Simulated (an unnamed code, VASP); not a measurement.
## Two plane-wave programs on Zr2S3

```xyz
10
Lattice="3.3031 -6.6373 0.0000 3.3031 6.6373 0.0000 0.0000 0.0000 6.2043" Properties=species:S:1:pos:R:3 pbc="T T T"
Zr    3.3031    0.6604    4.6038
Zr    3.3031   -0.6604    1.5017
Zr    3.3031   -6.4693    0.9629
Zr    3.3031    6.4693    4.0650
S     1.7753   -1.0873   -0.5188
S     4.8309    1.0873    2.5834
S     4.8309   -1.0873   -0.5188
S     1.7753    1.0873    2.5834
S     3.3031    4.6601    2.3533
S     3.3031   -4.6601    5.4554
```

Alike in both runs: functional PBE; k mesh 4 × 4 × 4; occupations gaussian, width 0.1 eV; no spin polarisation.

The unnamed code relaxed the structure, and its values are those at the end. VASP's run is a single point on that final structure, the one shown.

```csv
,VASP,unnamed code
version,VASP 6.6.1,unnamed code
potentials or method,"VASP PAW PBE potentials, release 64 (Zr_sv, S)","scalar-relativistic, plane waves, PAW"
plane-wave cutoff (eV),520,420
valence electrons in the cell,84,84
```

The unnamed code gave:

* gap on the k mesh at the Fermi level (eV): none
* pressure (GPa): 0.1
* rms of the force components (eV/Å): 0.007

Q: Estimate VASP's values.

A: gap on the k mesh at the Fermi level (eV): none; pressure (GPa): 0.0; rms of the force components (eV/Å): 0.008.

A gap of «none» marks a metal or a gap that the smearing closes.

Time and hardware:

|  | unnamed code | VASP |
| --- | --- | --- |
| wall time | 20 min | not given |
| run on | 1 thread | 1 core |
| processor | not recorded | Intel Xeon 6975P-C (Granite Rapids) |
| launch command | `dft run input.yaml --threads 1 --pin off --max-ram 2560MiB --backend cpu --events-out ev --progress --plain --runs-dir out` | `mpirun -np 1 vasp_std > vasp.out` |

Each run was timed once on a shared host, so it is rough. The unnamed code's time covers its whole relaxation, of 27 steps. The unnamed code was a development build. These times show the scale of the cost.
